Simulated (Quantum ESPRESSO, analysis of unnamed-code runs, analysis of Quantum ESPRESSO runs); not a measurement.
# Reproducing a measured local vibrational mode: U centre (hydride ion on a halide site) in KBr (Quantum ESPRESSO)

Aim: the local vibrational mode of the U centre (hydride ion on a halide site) in KBr, to be set beside the measurement. Set-up: PBE, PseudoDojo 0.4.1 SR PBE standard, 32-site cell, PBE lattice, k: 2x2x2 shifted. The model is a cell of 32 host atoms with 1 Br taken out and 1 H put in. The frequencies come from force constants among the defect atom and its neighbours, with the masses of the isotopes named. Other potentials or another program check that the number doesn't hang on one set of files.

What was measured. Threefold local mode of H-: 444 cm⁻¹, by infrared absorption (4.2-77 K) (quoted in “Electronic Absorption and Internal and External Vibrational Data of Atomic and Molecular Ions Doped in Alkali Halide Crystals (NSRDS-NBS 52)”, 1974, S. C. Jain, A. V. R. Warrier, S. K. Agarwal, quoting earlier work (1969)). Threefold local mode of D-: 318 cm⁻¹, by infrared absorption (4.2-77 K) (quoted in “Electronic Absorption and Internal and External Vibrational Data of Atomic and Molecular Ions Doped in Alkali Halide Crystals (NSRDS-NBS 52)”, 1974, S. C. Jain, A. V. R. Warrier, S. K. Agarwal, quoting earlier work (1969)). The calculation is set beside it at the end.

Method: Quantum ESPRESSO plane-wave DFT, PBE, PseudoDojo 0.4.1 SR PBE standard potentials; relaxation of all atoms of a defect supercell, in Quantum ESPRESSO 7.5.

**1. The structure**

The cell holds 32 atoms: 16 K, 15 Br and 1 H. Its edges and angles: a = 11.608 Å, b = 11.608 Å, c = 11.608 Å, α = 109.5°, β = 109.5°, γ = 109.5°. It derives from KBr (space group Fm-3m). Nearest the centre at fractional (0.500, 0.500, 0.500): H27 at 0.00 Å, K12 at 3.35 Å, K15 at 3.35 Å, K6 at 3.35 Å, K16 at 3.35 Å, K10 at 3.35 Å, K7 at 3.35 Å, Br28 at 4.74 Å.

The host's primitive cell comes from a first run (Quantum ESPRESSO plane-wave DFT, PBE, PseudoDojo 0.4.1 SR PBE standard potentials; relaxation of cell and atoms of a defect-free cell): vectors of 4.739, 4.739 and 4.739 Å. That is 37.62 Å³ an atom, 4.7 % over the diffraction cell's volume. The supercell is built on it.

**2. Relaxation, charge 0**

Every later number rests on the structure around the defect, so the atoms are relaxed at the host's lattice first.

File pw.in:

```
&CONTROL
  calculation = 'relax'
  prefix = 'pwscf'
  outdir = './tmp'
  pseudo_dir = './pseudo'
  tprnfor = .true.
  disk_io = 'low'
  nstep = 70
  forc_conv_thr = 0.00039
  etot_conv_thr = 0.0001
/
&SYSTEM
  ibrav = 0
  nat = 32
  ntyp = 3
  ecutwfc = 74
  nbnd = 129
  occupations = 'smearing'
  smearing = 'fd'
  degauss = 0.00073499
/
&ELECTRONS
  conv_thr = 3d-08
  electron_maxstep = 100
  mixing_beta = 0.5
/
&IONS
  ion_dynamics = 'bfgs'
/
ATOMIC_SPECIES
K     39.0983 K.upf
Br    79.9040 Br.upf
H      1.0080 H.upf
CELL_PARAMETERS angstrom
  -6.7017241666    6.7017241666    6.7017241666
   6.7017241666   -6.7017241666    6.7017241666
   6.7017241666    6.7017241666   -6.7017241666
ATOMIC_POSITIONS crystal
K      0.0000000000    0.0000000000    0.0000000000
K      0.0000000000    0.2500000000    0.7500000000
K      0.0000000000    0.5000000000    0.5000000000
K      0.0000000000    0.7500000000    0.2500000000
K      0.2500000000    0.0000000000    0.7500000000
K      0.2500000000    0.2500000000    0.5000000000
K      0.2500000000    0.5000000000    0.2500000000
K      0.2500000000    0.7500000000    0.0000000000
K      0.5000000000    0.0000000000    0.5000000000
K      0.5000000000    0.2500000000    0.2500000000
K      0.5000000000    0.5000000000    0.0000000000
K      0.5000000000    0.7500000000    0.7500000000
K      0.7500000000    0.0000000000    0.2500000000
K      0.7500000000    0.2500000000    0.0000000000
K      0.7500000000    0.5000000000    0.7500000000
K      0.7500000000    0.7500000000    0.5000000000
Br     0.0000000000    0.0000000000    0.5000000000
Br     0.0000000000    0.2500000000    0.2500000000
Br     0.0000000000    0.5000000000    0.0000000000
Br     0.0000000000    0.7500000000    0.7500000000
Br     0.2500000000    0.0000000000    0.2500000000
Br     0.2500000000    0.2500000000    0.0000000000
Br     0.2500000000    0.5000000000    0.7500000000
Br     0.2500000000    0.7500000000    0.5000000000
Br     0.5000000000    0.0000000000    0.0000000000
Br     0.5000000000    0.2500000000    0.7500000000
H      0.5000000000    0.5000000000    0.5000000000
Br     0.5000000000    0.7500000000    0.2500000000
Br     0.7500000000    0.0000000000    0.7500000000
Br     0.7500000000    0.2500000000    0.5000000000
Br     0.7500000000    0.5000000000    0.2500000000
Br     0.7500000000    0.7500000000    0.0000000000
K_POINTS automatic
2 2 2 1 1 1
```

Command:

```console
$ OMP_NUM_THREADS=1 mpirun -n 4 pw.x -nk 2 -in pw.in > pw.out
```

What it wrote:

```text
This program is part of the open-source Quantum ESPRESSO suite
     for quantum simulation of materials; please cite
         "P. Giannozzi et al., J. Phys.:Condens. Matter 21 395502 (2009);
         "P. Giannozzi et al., J. Phys.:Condens. Matter 29 465901 (2017);
         "P. Giannozzi et al., J. Chem. Phys. 152 154105 (2020);
          URL
     in publications or presentations arising from this work. More details at

     Message from routine setup:
     using ibrav=0 with symmetry is DISCOURAGED, use correct ibrav instead

     K-points division:     npool     =       2
     Subspace diagonalization in iterative solution of the eigenvalue problem:
     a serial algorithm will be used

     --------------------
     sticks:   dense  smooth     PW     G-vecs:    dense   smooth      PW
     Min        5343    5343   1400               349256   349256   47077
     Max        5344    5344   1401               349257   349257   47078
     Sum       10687   10687   2801               698513   698513   94155

     Using Slab Decomposition

     bravais-lattice index     =            0
     lattice parameter (alat)  =      21.9354  a.u.
     unit-cell volume          =    8124.8666 (a.u.)^3
     number of atoms/cell      =           32
     number of atomic types    =            3
     number of electrons       =       250.00
     number of Kohn-Sham states=          129
     kinetic-energy cutoff     =      74.0000  Ry
     charge density cutoff     =     296.0000  Ry
     scf convergence threshold =      3.0E-08
     mixing beta               =       0.5000
     number of iterations used =            8  plain     mixing
     energy convergence thresh.=      1.0E-04
     force convergence thresh. =      3.9E-04
     Exchange-correlation= PBE
                           (   1   4   3   4   0   0   0)
     nstep                     =           70

     celldm(1)=  21.935424  celldm(2)=   0.000000  celldm(3)=   0.000000
     celldm(4)=   0.000000  celldm(5)=   0.000000  celldm(6)=   0.000000

     crystal axes: (cart. coord. in units of alat)
               a(1) = (  -0.577350   0.577350   0.577350 )
               a(2) = (   0.577350  -0.577350   0.577350 )
               a(3) = (   0.577350   0.577350  -0.577350 )

     reciprocal axes: (cart. coord. in units 2 pi/alat)
               b(1) = ( -0.000000  0.866025  0.866025 )
               b(2) = (  0.866025 -0.000000  0.866025 )
               b(3) = (  0.866025  0.866025  0.000000 )

     PseudoPot. # 1 for K  read from file:
     K.upf
     Pseudo is Norm-conserving + core correction, Zval =  9.0
     Generated using ONCVPSP code by D. R. Hamann
     Using radial grid of 2222 points,  6 beta functions with:
                l(1) =   0
                l(2) =   0
                l(3) =   1
                l(4) =   1
                l(5) =   2
                l(6) =   2

     PseudoPot. # 2 for Br read from file:
     Br.upf
     Pseudo is Norm-conserving + core correction, Zval =  7.0
     Generated using ONCVPSP code by D. R. Hamann
     Using radial grid of 1098 points,  6 beta functions with:
                l(1) =   0
                l(2) =   0
                l(3) =   1
                l(4) =   1
                l(5) =   2
                l(6) =   2

     PseudoPot. # 3 for H  read from file:
     H.upf
     Pseudo is Norm-conserving, Zval =  1.0
     Generated using ONCVPSP code by D. R. Hamann
     Using radial grid of 1166 points,  3 beta functions with:
                l(1) =   0
                l(2) =   0
                l(3) =   1

     atomic species   valence    mass     pseudopotential
     K                 9.00    39.09830     K ( 1.00)
     Br                7.00    79.90400     Br( 1.00)
     H                 1.00     1.00800     H ( 1.00)

     48 Sym. Ops., with inversion, found (36 have fractional translation)

   Cartesian axes

     site n.     atom                  positions (alat units)
         1        K      tau(   1) = (   0.0000000   0.0000000   0.0000000  )
         2        K      tau(   2) = (   0.5773503   0.2886751  -0.2886751  )
         3        K      tau(   3) = (   0.5773503   0.0000000   0.0000000  )
         4        K      tau(   4) = (   0.5773503  -0.2886751   0.2886751  )
         5        K      tau(   5) = (   0.2886751   0.5773503  -0.2886751  )
         6        K      tau(   6) = (   0.2886751   0.2886751   0.0000000  )
         7        K      tau(   7) = (   0.2886751   0.0000000   0.2886751  )
         8        K      tau(   8) = (   0.2886751  -0.2886751   0.5773503  )
         9        K      tau(   9) = (   0.0000000   0.5773503   0.0000000  )
        10        K      tau(  10) = (   0.0000000   0.2886751   0.2886751  )
        11        K      tau(  11) = (   0.0000000   0.0000000   0.5773503  )
        12        K      tau(  12) = (   0.5773503   0.2886751   0.2886751  )
        13        K      tau(  13) = (  -0.2886751   0.5773503   0.2886751  )
        14        K      tau(  14) = (  -0.2886751   0.2886751   0.5773503  )
        15        K      tau(  15) = (   0.2886751   0.5773503   0.2886751  )
        16        K      tau(  16) = (   0.2886751   0.2886751   0.5773503  )
        17        Br     tau(  17) = (   0.2886751   0.2886751  -0.2886751  )
        18        Br     tau(  18) = (   0.2886751   0.0000000   0.0000000  )
        19        Br     tau(  19) = (   0.2886751  -0.2886751   0.2886751  )
        20        Br     tau(  20) = (   0.8660254   0.0000000   0.0000000  )
        21        Br     tau(  21) = (   0.0000000   0.2886751   0.0000000  )
        22        Br     tau(  22) = (   0.0000000   0.0000000   0.2886751  )
        23        Br     tau(  23) = (   0.5773503   0.2886751   0.0000000  )
        24        Br     tau(  24) = (   0.5773503   0.0000000   0.2886751  )
        25        Br     tau(  25) = (  -0.2886751   0.2886751   0.2886751  )
        26        Br     tau(  26) = (   0.2886751   0.5773503   0.0000000  )
        27        H      tau(  27) = (   0.2886751   0.2886751   0.2886751  )
        28        Br     tau(  28) = (   0.2886751   0.0000000   0.5773503  )
        29        Br     tau(  29) = (   0.0000000   0.8660254   0.0000000  )
        30        Br     tau(  30) = (   0.0000000   0.5773503   0.2886751  )
        31        Br     tau(  31) = (   0.0000000   0.2886751   0.5773503  )
        32        Br     tau(  32) = (   0.0000000   0.0000000   0.8660254  )

     number of k points=     2  Fermi-Dirac smearing, width (Ry)=  0.0007
                       cart. coord. in units 2pi/alat
[...]
Self-consistent Calculation

     iteration #  1     ecut=    74.00 Ry     beta= 0.50
     Davidson diagonalization with overlap
     ethr =  1.00E-06,  avg # of iterations =  4.5

     Threshold (ethr) on eigenvalues was too large:
     Diagonalizing with lowered threshold

     Davidson diagonalization with overlap
     ethr =  2.82E-09,  avg # of iterations =  5.5

     total energy              =   -1438.83287011 Ry
     estimated scf accuracy    <       0.00000104 Ry

[... 70 further cycles ...]
     iteration #  6     ecut=    74.00 Ry     beta= 0.50
     Davidson diagonalization with overlap
     ethr =  6.95E-12,  avg # of iterations =  4.0

     total energy              =   -1438.83842157 Ry
     estimated scf accuracy    <          6.4E-10 Ry

     iteration #  7     ecut=    74.00 Ry     beta= 0.50
     Davidson diagonalization with overlap
     ethr =  2.58E-13,  avg # of iterations =  5.0

     End of self-consistent calculation

          k = 0.4330 0.4330 0.4330 ( 87176 PWs)   bands (ev):

[...]
6.4141

          k = 0.0000 0.0000 0.4330 ( 87435 PWs)   bands (ev):

[...]
6.7124

     the Fermi energy is     2.5313 ev

!    total energy              =   -1438.83842157 Ry
     estimated scf accuracy    <          1.6E-10 Ry
     smearing contrib. (-TS)   =       0.00000000 Ry
     internal energy E=F+TS    =   -1438.83842157 Ry

     The total energy is F=E-TS. E is the sum of the following terms:
     one-electron contribution =    -499.48157025 Ry
     hartree contribution      =     318.17451318 Ry
     xc contribution           =    -361.97076207 Ry
     ewald contribution        =    -895.56060242 Ry

     convergence has been achieved in   7 iterations

     Forces acting on atoms (cartesian axes, Ry/au):

[...]
Total force =     0.002138     Total SCF correction =     0.000040
     Energy error            =      1.2E-04 Ry
     Gradient error          =      6.1E-04 Ry/Bohr

     number of scf cycles    =  13
     number of bfgs steps    =  12

     energy             old  =   -1438.8382976710 Ry
     energy             new  =   -1438.8384215687 Ry

     CASE: energy            _new < energy            _old

     new trust radius        =       0.0073883161 bohr
     new conv_thr            =       0.0000000004 Ry

ATOMIC_POSITIONS (crystal)
[...]
NEW-OLD atomic charge density approx. for the potential

     Self-consistent Calculation

     iteration #  1     ecut=    74.00 Ry     beta= 0.50
     Davidson diagonalization with overlap
     ethr =  1.00E-06,  avg # of iterations =  5.0

     Threshold (ethr) on eigenvalues was too large:
     Diagonalizing with lowered threshold

     Davidson diagonalization with overlap
     ethr =  5.36E-09,  avg # of iterations =  4.0

     total energy              =   -1438.83845449 Ry
     estimated scf accuracy    <       0.00002955 Ry

     iteration #  2     ecut=    74.00 Ry     beta= 0.50
     Davidson diagonalization with overlap
     ethr =  1.18E-08,  avg # of iterations =  2.0

     total energy              =   -1438.83846260 Ry
     estimated scf accuracy    <       0.00000265 Ry

     iteration #  3     ecut=    74.00 Ry     beta= 0.50
     Davidson diagonalization with overlap
     ethr =  1.06E-09,  avg # of iterations =  2.0

     total energy              =   -1438.83846292 Ry
     estimated scf accuracy    <       0.00000025 Ry

     iteration #  4     ecut=    74.00 Ry     beta= 0.50
     Davidson diagonalization with overlap
     ethr =  9.99E-11,  avg # of iterations =  4.0

     total energy              =   -1438.83846300 Ry
     estimated scf accuracy    <       0.00000011 Ry

     iteration #  5     ecut=    74.00 Ry     beta= 0.50
     Davidson diagonalization with overlap
     ethr =  4.32E-11,  avg # of iterations =  2.0

     total energy              =   -1438.83846302 Ry
     estimated scf accuracy    <          3.2E-09 Ry

     iteration #  6     ecut=    74.00 Ry     beta= 0.50
     Davidson diagonalization with overlap
     ethr =  1.29E-12,  avg # of iterations =  5.0

     total energy              =   -1438.83846303 Ry
     estimated scf accuracy    <          2.4E-09 Ry

     iteration #  7     ecut=    74.00 Ry     beta= 0.50
     Davidson diagonalization with overlap
     ethr =  9.59E-13,  avg # of iterations =  2.0

     total energy              =   -1438.83846302 Ry
     estimated scf accuracy    <          1.5E-09 Ry

     iteration #  8     ecut=    74.00 Ry     beta= 0.50
     Davidson diagonalization with overlap
     ethr =  6.20E-13,  avg # of iterations =  3.0

     End of self-consistent calculation

          k = 0.4330 0.4330 0.4330 ( 87176 PWs)   bands (ev):

[...]
6.4168

          k = 0.0000 0.0000 0.4330 ( 87435 PWs)   bands (ev):

[...]
-10.7351 -10.7212 -10.7114 -10.6923 -10.6409 -10.6409 -10.6373 -10.6373
   -10.6339 -10.6321 -10.6141 -10.5678 -10.5648 -10.5648 -10.5508  -0.3751
    -0.3347  -0.2841  -0.2841  -0.1726  -0.1444  -0.1444  -0.1269  -0.1175
    -0.0851  -0.0685  -0.0685  -0.0369  -0.0050  -0.0050   0.0866   0.1114
     0.1705   0.1705   0.2163   0.2523   0.2675   0.2675   0.2744   0.2797
     0.2824   0.2824   0.2863   0.3086   0.3123   0.3123   0.3152   0.3674
     0.3891   0.3908   0.3990   0.3990   0.4130   0.4130   0.4560   0.4634
     0.4634   0.4655   0.5847   0.5847   1.9889   5.4499   6.3942   6.3942
     6.7071

     the Fermi energy is     2.5280 ev

!    total energy              =   -1438.83846302 Ry
     estimated scf accuracy    <          6.8E-11 Ry
     smearing contrib. (-TS)   =       0.00000000 Ry
     internal energy E=F+TS    =   -1438.83846302 Ry

     The total energy is F=E-TS. E is the sum of the following terms:
     one-electron contribution =    -499.56030010 Ry
     hartree contribution      =     318.21198512 Ry
     xc contribution           =    -361.97144125 Ry
     ewald contribution        =    -895.51870680 Ry

     convergence has been achieved in   8 iterations

     Forces acting on atoms (cartesian axes, Ry/au):

[...]
atom   25 type  2   force =    -0.00000000   -0.00000000   -0.00000000
     atom   26 type  2   force =     0.00000000   -0.00005651    0.00005651
     atom   27 type  3   force =     0.00000000    0.00000000    0.00000000
     atom   28 type  2   force =    -0.00000000    0.00005651   -0.00005651
     atom   29 type  2   force =    -0.00005651    0.00000000   -0.00005651
     atom   30 type  2   force =     0.00005651   -0.00005651    0.00000000
     atom   31 type  2   force =     0.00005651   -0.00000000   -0.00005651
     atom   32 type  2   force =    -0.00005651   -0.00005651   -0.00000000

     Total force =     0.000803     Total SCF correction =     0.000037
     Energy error            =      4.1E-05 Ry
     Gradient error          =      3.1E-04 Ry/Bohr

     bfgs converged in  14 scf cycles and  13 bfgs steps
     (criteria: energy <  1.0E-04 Ry, force <  3.9E-04 Ry/Bohr)

     End of BFGS Geometry Optimization

     Final energy             =   -1438.8384630250 Ry

     File ./tmp/pwscf.bfgs deleted, as requested
Begin final coordinates

ATOMIC_POSITIONS (crystal)
[...]
Br               0.5000000000        0.0000000000       -0.0000000000
Br               0.5000000000        0.2514999032        0.7485000968
H                0.5000000000        0.5000000000        0.5000000000
Br               0.5000000000        0.7485000968        0.2514999032
Br               0.7485000968       -0.0029998064        0.7485000968
Br               0.7485000968        0.2514999032        0.5000000000
Br               0.7485000968        0.5000000000        0.2514999032
Br               0.7485000968        0.7485000968       -0.0029998064
End final coordinates

=------------------------------------------------------------------------------=
   JOB DONE.
=------------------------------------------------------------------------------=
```

Run time: 16 min. Hardware: 4 MPI ranks of AMD EPYC 9R45, shared host; peak memory 4.3 GiB.

(Continued in part 2 of 2.)

[Logs are printed without paths, hosts, clocks, repeated set-up lines and the standing remarks that a program may print on its own settings, such as how far it seeks lower states.]

[Hosts, paths, dates, database ids (printed as entryN), source tags and the programs' standing remarks are cut or masked in the printed files.]

[For some hosts the program warned that the k-mesh of the response run may be too coarse for force constants and the static dielectric constant; such warnings are not shown here.]
